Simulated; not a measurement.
Level of theory: DFT PBE, scalar-relativistic, plane waves, PAW. Settings: cutoff 420 eV, Γ-centred meshes spaced at most about 0.3 Å⁻¹, and about 0.25 Å⁻¹ or finer for metals (2π included), Gaussian smearing. No spin polarisation.

Temperature and zero-point effects are left out.

Two forms of Mg₄TlF₃ were relaxed alike.

1.

```cif
data_structure
_symmetry_space_group_name_H-M 'Pm-3m'
_symmetry_Int_Tables_number 221
_cell_length_a 5.2293
_cell_length_b 5.2293
_cell_length_c 5.2293
_cell_angle_alpha 90.000
_cell_angle_beta 90.000
_cell_angle_gamma 90.000
_cell_volume 143.00
loop_
_atom_site_label
_atom_site_type_symbol
_atom_site_symmetry_multiplicity
_atom_site_Wyckoff_symbol
_atom_site_fract_x
_atom_site_fract_y
_atom_site_fract_z
_atom_site_occupancy
Mg1 Mg 3 d 0.50000 0.00000 0.00000 1
Mg2 Mg 1 b 0.50000 0.50000 0.50000 1
Tl1 Tl 1 a 0.00000 0.00000 0.00000 1
F1 F 3 c 0.00000 0.50000 0.50000 1
```

2.

```cif
data_structure
_symmetry_space_group_name_H-M 'Pmmm'
_symmetry_Int_Tables_number 47
_cell_length_a 2.9937
_cell_length_b 3.0440
_cell_length_c 16.6475
_cell_angle_alpha 90.000
_cell_angle_beta 90.000
_cell_angle_gamma 90.000
_cell_volume 151.70
loop_
_atom_site_label
_atom_site_type_symbol
_atom_site_symmetry_multiplicity
_atom_site_Wyckoff_symbol
_atom_site_fract_x
_atom_site_fract_y
_atom_site_fract_z
_atom_site_occupancy
Mg1 Mg 2 r 0.00000 0.50000 0.09772 1
Mg2 Mg 2 t 0.50000 0.50000 0.25972 1
Tl1 Tl 1 h 0.50000 0.50000 0.50000 1
F1 F 1 b 0.50000 0.00000 0.00000 1
F2 F 2 q 0.00000 0.00000 0.29586 1
```

**Question.** Which form is favoured at zero pressure, and by what margin per atom?

**Answer.** Cell 2 is lower, by 94 meV/atom. Cell 1 has space group Pm-3m (No. 221), 17.9 Å³/atom and no gap on its mesh; cell 2 has space group Pmmm (No. 47), 19.0 Å³/atom and no gap. Counting F atoms around Mg and Tl (those within 1.25 times the shortest such distance or 1.15 times the sum of covalent radii, 1.27 where that leaves under three; the shortest distance is added where it exceeds 1.18 times the sum of covalent radii; a slash parts the counts of unlike sites), cell 1 has Mg 4 from 2.6 Å/6 from 2.6 Å, Tl 12 from 3.7 Å and cell 2 has Mg 4/4 from 2.7 Å, Tl 8 from 4.0 Å. In cell 1, around Mg on a site of symmetry 4/mmm lie 2 Tl at 2.61 Å and 4 F at 2.61 Å; Tl has 6 Mg at 2.61 Å; F is surrounded by 6 Mg at 2.61 Å; 1 more site not described. In cell 2, around Mg on its first site lie 4 F at 2.68 Å and 7 Mg at 2.99–3.25 Å; around Tl lie 4 Tl at 2.99–3.04 Å; F on a site of symmetry mmm has 8 Mg at 2.68 Å and 4 F at 2.99–3.04 Å; 2 more sites not described. Both come from invented guesses.

No dispersion correction is applied, so the spacing and binding between layers, chains or molecules are poorly described (Pmmm), and this can change margins and order among such cells. These runs have no spin–orbit coupling, which can matter for Tl. Cells relaxed within their symmetry can be saddle points.
